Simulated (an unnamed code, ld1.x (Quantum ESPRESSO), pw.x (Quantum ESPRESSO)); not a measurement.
Equation-of-state test of one RRKJ potential (Ge (Z = 32))

```
Element                 : germanium
Generator               : ld1.x (Quantum ESPRESSO) 7.5
Type                    : norm-conserving RRKJ (Kleinman–Bylander form)
Functional              : PBEsol
Relativity              : scalar-relativistic
Frozen core             : [Ar] 3d10
Valence charge          : 4
Reference configuration : 4s2 4p1 (charge +1)
Partial waves           : 4s (bound): rc 1.60 bohr; 4p (bound): rc 2.36 bohr; 4d channel at 0.4 Ry: rc 1.80 bohr
Local potential         : all-electron potential smoothed inside 1.45 bohr (lloc = -1)
Core correction         : none
rho0                    : 0.005
```

Crystal test: fcc Ge in pw.x 7.5, no spin, 13³ k-points, Fermi–Dirac smearing 0.01 Ry, cutoffs 70/280 Ry. The lattice is a test structure that the element need not adopt, and mesh and smearing are coarse.

pw.x input:

```
&control
  calculation='scf', prefix='x', pseudo_dir='./', outdir='./tmp', tstress=.true., disk_io='none'
/
&system
  ibrav=0, nat=1, ntyp=1, ecutwfc=70, ecutrho=280, nbnd=9,
  occupations='smearing', smearing='fd', degauss=0.01
/
&electrons
  conv_thr=1e-09, mixing_beta=0.4, electron_maxstep=70
/
ATOMIC_SPECIES
Ge 1.0 Ge.UPF
CELL_PARAMETERS angstrom
  0.00000000 2.10448776 2.10448776
  2.10448776 0.00000000 2.10448776
  2.10448776 2.10448776 0.00000000
ATOMIC_POSITIONS crystal
Ge 0.0000 0.0000 0.0000
K_POINTS automatic
13 13 13 0 0 0
```

```bash
pw.x < Ge.scf.in > Ge.scf.out
```

Question: How does the run end?

Answer: It converges; the pressure is -3.10 GPa against -0.38 GPa from all-electron LAPW. This is a poor potential for the solid. The log shows:

```
     kinetic-energy cutoff     =      70.0000  Ry
     charge density cutoff     =     280.0000  Ry
     scf convergence threshold =      1.0E-09
     Exchange-correlation= PBESOL
     number of k points=    84  Fermi-Dirac smearing, width (Ry)=  0.0100
     iteration #  1     ecut=    70.00 Ry     beta= 0.40
     total energy              =      -7.90425316 Ry
     estimated scf accuracy    <       0.04462509 Ry
     iteration #  2     ecut=    70.00 Ry     beta= 0.40
     total energy              =      -7.90003718 Ry
     estimated scf accuracy    <       0.01324038 Ry
     iteration #  3     ecut=    70.00 Ry     beta= 0.40
     total energy              =      -7.90076941 Ry
     estimated scf accuracy    <       0.00000879 Ry
     iteration #  4     ecut=    70.00 Ry     beta= 0.40
     c_bands:  1 eigenvalues not converged
     c_bands:  1 eigenvalues not converged
     total energy              =      -7.90079082 Ry
     estimated scf accuracy    <       0.00000137 Ry
     iteration #  5     ecut=    70.00 Ry     beta= 0.40
     total energy              =      -7.90079096 Ry
     estimated scf accuracy    <       0.00000003 Ry
     iteration #  6     ecut=    70.00 Ry     beta= 0.40
     total energy              =      -7.90079097 Ry
     estimated scf accuracy    <          2.4E-09 Ry
     iteration #  7     ecut=    70.00 Ry     beta= 0.40
     the Fermi energy is     7.8644 ev
!    total energy              =      -7.90079097 Ry
     estimated scf accuracy    <          3.8E-11 Ry
     smearing contrib. (-TS)   =      -0.00204551 Ry
     The total energy is F=E-TS. E is the sum of the following terms:
     one-electron contribution =       3.54064036 Ry
     hartree contribution      =       0.07876436 Ry
     xc contribution           =      -2.29517604 Ry
     ewald contribution        =      -9.22297414 Ry
     convergence has been achieved in   7 iterations
          total   stress  (Ry/bohr**3)                   (kbar)     P=      -30.96
     Message from routine punch:
     Nothing written, as per user request (disk_io='none')
```

One of the runs behind this needed 2.7 s of wall time on one thread (processor not recorded).
